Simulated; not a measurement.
**ZnS: a single-point run**

The task is a single-point run on ZnS. The structure is shown as the input types it. The cell is built on a prototype (rocksalt) and needn't be the phase found in nature.

Program: an electronic-structure code. Level of theory: density functional or hybrid calculation with the settings of its input, plane waves (as first typed). These are calculated values, not measurements.

## (1) The structure to begin with

Symmetry: Fm-3m, No. 225, cubic system. Conventional cell: a = 5.062 Å, b = 5.062 Å, c = 5.062 Å, α = 90.00°, β = 90.00°, γ = 90.00°. Around Zn (site symmetry m-3m) lie 6 S at 2.53 Å. S (site symmetry m-3m) has 6 Zn at 2.53 Å as nearest neighbours.

As a file:

```
Zn S
1.0
     0.00000    2.53102    2.53102
     2.53102    0.00000    2.53102
     2.53102    2.53102    0.00000
Zn S
1 1
Direct
  0.00000 0.00000 0.00000
  0.50000 0.50000 0.50000
```

## (2) The calculation

Input file input.yaml:

```yaml
crystal:
  lattice:
    - [0.0, 2.5310225584, 2.5310225584]
    - [2.5310225584, 0.0, 2.5310225584]
    - [2.5310225584, 2.5310225584, 0.0]
  atoms:
    - { symbol: Zn, position: [0.0, 0.0, 0.0] }
    - { symbol: S, position: [0.5, 0.5, 0.5] }
kpoints:
  mp_grid: { grid: [6, 6, 6] }
hamiltonian:
  xc: pbe
scf:
  occupations: { method: fermi_dirac, width: 0.02 }
  n_extra_bands: 4
  max_iter: 59
output:
  forces: true
  stress: true
  eigenvalues: true
basis:
  ecutwfc: 120
```

The run is started by

```console
dft run input.yaml --threads 4 --pin off --max-ram 3686MiB --backend cpu --events-out ev --progress --plain --runs-dir out
```

Q: Will this input give a usable result? If not, why, and what should change?

This run ends as converged, with warnings (cutoff below recommended). It gives a pressure of 20 GPa, which is large; a structure far from rest gives such values too, whatever the setting.

The suspect setting: basis.ecutwfc is 120. The cutoff lies far under what these potentials need. The potentials' recommended cutoff is 420 eV.

The test: delete basis.ecutwfc (the default then holds).

Time and hardware: of two timed runs behind this (inputs of 2 atoms), the shorter took 0.28 s of wall time and the longer 0.33 s, on 4 threads (processor not recorded). Of these: PBE single point, 0.33 s. The program was a development build.
